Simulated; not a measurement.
## Which starts lead to the lowest ErSi cell?

All numbers below come from an electronic-structure code, DFT PBE, scalar-relativistic, plane waves, PAW, and for the lanthanide a 4f-in-core norm-conserving potential. Each cell gets a short relaxation within its symmetry: 770 eV, a coarse mesh through Γ, smearing of 0.2 eV, at most 16 steps to 0.08 eV/Å and 0.8 GPa. No spin polarisation. Energies are free energies per atom, good to about 0.1 eV/atom between metallic cells, end volumes are rough, and groups of ends are read at 0.1 Å.

The candidates are structure types from databases with the species swapped and random cells on Wyckoff sites, with guessed sizes.

```
 #              made from             sites  V start (Å³/atom)
 1         VW cell (Cmmm)      Er 2a; Si 2c               18.6
 2   random sites (F-43m)    Er 16e; Si 16e               20.7
 3     CdPd cell (P4/mmm)      Er 1a; Si 1d               17.0
 4    random sites (Amm2)      Er 2a; Si 2a               22.9
 5     NbIr cell (P4/mmm)      Er 1d; Si 1a               20.5
 6       MoIr cell (Pmma)      Er 2e; Si 2f               18.0
 7         CoO cell (R3m)      Er 3a; Si 3a               23.2
 8    random sites (R-3m)      Er 3a; Si 3b               21.8
 9  random sites (P6/mmm)  Er 3g; Si 1a, 2e               23.9
10      FeSi cell (P2_13)      Er 4a; Si 4a               16.1
11  random sites (I4/mmm)      Er 2a; Si 2b               24.2
12    random sites (R-3m)      Er 3b; Si 3a               20.9
13      TmTe cell (Fm-3m)      Er 4b; Si 4a               21.6
14      DySb cell (Fm-3m)      Er 4a; Si 4b               21.1
15  random sites (P6/mmm)      Er 1b; Si 1a               23.1
16    random sites (P3m1)      Er 1b; Si 1a               23.9
17    random sites (Cmmm)      Er 2c; Si 2d               22.2
18  random sites (P4/mmm)      Er 1b; Si 1d               23.1
19    random sites (C2/m)      Er 2c; Si 2d               20.8
20      MoOs cell (P-6m2)      Er 1f; Si 1c               18.2
21      CeAg cell (Pm-3m)      Er 1b; Si 1a               21.0
22  random sites (P6/mmm)  Er 2d; Si 1b, 1a               24.2
23       TaMo cell (Cmmm)      Er 2c; Si 2a               19.1
24  random sites (P6/mmm)      Er 1a; Si 1b               23.9
25    random sites (Amm2)      Er 2b; Si 2a               21.3
26   random sites (Pm-3m)      Er 1a; Si 1b               23.7
27  random sites (P6_3mc)      Er 2b; Si 2a               20.0
```

**Question.** Which candidates end lowest after the short relaxation, and how do the others rank?

**Answer.** The lowest end has space group P6_3/mmc (No. 194) and 23.4 Å³/atom; only candidate 27 reaches it. The lowest start before relaxing, candidate 8, ends close behind.

| # | E start (eV/atom) | E end (eV/atom) | end group | V end (Å³/atom) | finished | same end as |
| --- | --- | --- | --- | --- | --- | --- |
| 27 | 2.78 | 0.00 | P6_3/mmc | 23.4 | yes | - |
| 7 | 1.71 | 0.14 | R-3m | 22.3 | yes | - |
| 8 | 0.19 | 0.15 | R-3m | 22.3 | yes | 7 |
| 19 | 1.64 | 0.20 | Immm | 22.9 | yes | - |
| 1 | 0.62 | 0.20 | P4/mmm | 20.8 | yes | - |
| 23 | 0.59 | 0.20 | Cmmm | 20.8 | yes | 1 |
| 5 | 0.24 | 0.20 | P4/mmm | 20.8 | yes | 1 |
| 3 | 0.44 | 0.20 | P4/mmm | 20.7 | yes | 1 |
| 25 | 2.24 | 0.20 | Cmmm | 20.7 | yes | 1 |
| 14 | 0.30 | 0.23 | Fm-3m | 23.8 | yes | - |
| 13 | 0.27 | 0.23 | Fm-3m | 23.8 | yes | 14 |
| 12 | 0.35 | 0.23 | R-3m | 23.4 | yes | - |
| 11 | 0.23 | 0.23 | Fm-3m | 23.8 | yes | 14 |
| 10 | 1.06 | 0.24 | P2_13 | 23.7 | yes | 14 |
| 21 | 0.24 | 0.24 | Pm-3m | 21.4 | yes | - |
| 6 | 0.51 | 0.24 | Cmmm | 21.1 | yes | - |
| 26 | 0.31 | 0.26 | Pm-3m | 21.6 | yes | 21 |
| 16 | 3.32 | 0.41 | P-6m2 | 22.7 | yes | - |
| 20 | 0.72 | 0.41 | P-6m2 | 22.6 | yes | 16 |
| 17 | 2.18 | 0.83 | P4/mmm | 24.3 | yes | - |
| 4 | 1.41 | 0.83 | P4/mmm | 25.2 | yes | 17 |
| 18 | 0.92 | 0.85 | P4/mmm | 25.7 | yes | 17 |
| 22 | 1.48 | 1.07 | P6/mmm | 25.8 | yes | - |
| 15 | 3.73 | 1.24 | P6/mmm | 25.5 | yes | - |
| 24 | 2.71 | 1.24 | P6/mmm | 25.1 | yes | 15 |
| 2 | 10.05 | 1.39 | F-43m | 53.6 | yes | - |
| 9 | 2.21 | 1.40 | P6/mmm | 34.7 | yes | - |

Energies count from the lowest end; groups are read at 0.1 Å. Ends are matched loosely, so a merged end can be a slightly distorted copy, and ends listed apart can be strained forms of one structure.

The runs shown took about 18 CPU minutes on Arm Neoverse V2, a shared host. Some candidate types were left out of the draw beforehand, so a known form may be missing.

The lanthanide is trivalent by construction, without f bands, f moments or other valences.
